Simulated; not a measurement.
Computed with DFT PBE, scalar-relativistic, plane waves, PAW, and for the lanthanide a 4f-in-core norm-conserving potential. All cells share a 660 eV cutoff and Γ-centred k meshes spaced about 0.3 Å⁻¹ or finer (0.25 for metals, 2π included). No spin polarisation in the final relaxations.

All energies are static (0 K, no zero-point motion). All come from trial cells, and lower structures may exist.

Question: Order these relaxed structures of PrPb₅ by energy, lowest first, with the energy over the lowest of them.
A.

```xyz
6
Lattice="6.1259 0.0000 0.0000 -3.0629 5.3052 0.0000 0.0000 0.0000 5.7890" Properties=species:S:1:pos:R:3 pbc="T T T"
Pr    0.0000    0.0000    2.8945
Pb   -1.0046    1.7400    0.0000
Pb    2.0583    3.5651    0.0000
Pb    2.0092    0.0000    0.0000
Pb    3.0629    1.7684    2.8945
Pb    0.0000    3.5368    2.8945
```

B.

```xyz
6
Lattice="0.0000 4.6153 4.6153 4.6153 0.0000 4.6153 4.6153 4.6153 0.0000" Properties=species:S:1:pos:R:3 pbc="T T T"
Pr    4.6153    4.6153    4.6153
Pb    8.0759    5.7700    5.7700
Pb    5.7700    8.0759    5.7700
Pb    5.7700    5.7700    8.0759
Pb    8.0759    8.0759    8.0759
Pb    2.3077    2.3077    2.3077
```

C.

```xyz
6
Lattice="5.6548 0.0000 0.0000 -2.8274 4.8972 0.0000 0.0000 0.0000 6.8338" Properties=species:S:1:pos:R:3 pbc="T T T"
Pr    0.0000    0.0000    3.4169
Pb    0.0000    3.2648    5.1724
Pb    2.8274    1.6324    5.1724
Pb    2.8274    1.6324    1.6614
Pb    0.0000    3.2648    1.6614
Pb    0.0000    0.0000    0.0000
```

D.

```xyz
6
Lattice="3.3031 1.9071 5.2456 -3.3031 1.9071 5.2456 0.0000 -3.8141 5.2456" Properties=species:S:1:pos:R:3 pbc="T T T"
Pr    0.0000    0.0000    7.8683
Pb    0.0000    1.9071    5.2456
Pb   -1.6516   -0.9535    5.2456
Pb    1.6516   -0.9535    5.2456
Pb    0.0000    0.0000    2.1480
Pb    0.0000    0.0000   13.5887
```

Answer: C (0 meV/atom), A (39 meV/atom), D (58 meV/atom), B (112 meV/atom). Forms: C P6/mmm; A P-62m; D R-3m; B F-43m. Counting all near atoms (those within 1.25 times the shortest distance at each site; a plus sign parts nearer from farther groups; a slash parts the counts of unlike sites): C has Pr 14, Pb 11/14; A has Pr 12, Pb 12; D has Pr 6+6, Pb 6+6/16; B has Pr 16, Pb 6+6/16.

These runs have no spin–orbit coupling, which can matter for Pb. Cells relaxed within their symmetry can be saddle points. Some types were kept out of the candidates beforehand, so the set may lack a known form.

The lanthanide is trivalent by construction, without f bands, f moments or other valences.

Timing: 8 of the runs behind this (PBE cell relaxation; inputs of 6 atoms) took 18 s to 2.8 min of wall time each (median 83 s), on one thread of Intel Xeon Platinum 8488C (Sapphire Rapids). Launch command: `dft run input.yaml --threads 1 --pin off --max-ram 2816MiB --backend cpu --events-out ev --progress --plain --runs-dir out`. The hosts were shared, and the program was a development build.
